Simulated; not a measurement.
# Equation of state of molybdenum, hcp

Theory: DFT, PBE, plane waves (420 eV) with PAW, scalar-relativistic.

The cell is scaled uniformly from the relaxed one, with fractional coordinates and shape fixed. Energies are extrapolated to zero smearing, pressures are those at the given smearing. Magnetic state: spin not included.

| V (Å³/atom) | E − E₀ (meV/atom) | P (GPa) |
| --- | --- | --- |
| 14.182 | 211.3 | 39.46 |
| 14.826 | 86.4 | 23.54 |
| 15.471 | 19.5 | 10.57 |
| 16.115 | 0.0 | -0.01 |
| 16.760 | 18.9 | -8.62 |
| 17.405 | 69.1 | -15.61 |
| 18.049 | 144.7 | -21.27 |

Task: Fit a third-order Birch-Murnaghan equation.

Result: V₀ = 16.10 Å³/atom, B₀ = 239 GPa, B₀′ = 4.1.

Time and hardware: 7 timed runs behind this (PBE equation of state; inputs of 2 atoms) took 3.4 to 5.3 s of wall time each (median 4.6 s), on one thread (processor not recorded). The program was a development build.
